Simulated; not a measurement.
CsH from its elements: all-electron against pseudopotential results

```xyz
2
Lattice="3.8537 0.0000 0.0000 0.0000 3.8537 0.0000 0.0000 0.0000 3.8537" Properties=species:S:1:pos:R:3 pbc="T T T"
Cs    0.0000    0.0000    0.0000
H     1.9269    1.9269    1.9269
```

The cell comes from a relaxation on PAW files under the same functional, begun from a database entry that needn't be the ground state.

All numbers are PBE results (scalar-relativistic) from the program, with a Γ-centred 8×8×8 k mesh, Fermi–Dirac smearing of 0.02 eV, no spin polarisation. Methods: LAPW: all electrons, basis error target 0.5 meV/atom; PAW: frozen-core files, cutoff 420 eV.

The elements are taken as Cs bcc, H H2 gas, each relaxed on PAW files under the same functional and computed by the same method as the compound; zero-point and thermal terms are left out.

Spin–orbit coupling is left out, which matters for the heavy atoms.

**Question.** What is the formation energy by LAPW, and how far do the other methods lie from it?

**Answer.** -0.110 eV/atom; PAW -0.2 meV/atom. The compound is bound against these elements; other compounds of the system weren't compared.

**Question.** Give the LAPW value for one formula unit in kJ/mol.

**Answer.** -0.110 eV/atom × 2 atoms × 96.485 kJ/(mol·eV) = -21.2 kJ/mol, at zero temperature and without zero-point motion.

Of two timed runs behind this (inputs of 2 atoms), the shorter needed 3 s of wall time and the longer 7.6 s, on one thread of Arm Neoverse V2. Launch command: `dft run input.yaml --threads 1 --pin off --max-ram 2048MiB --backend cpu --events-out ev --progress --plain --runs-dir out`. The hosts were shared, and the program was a development build.
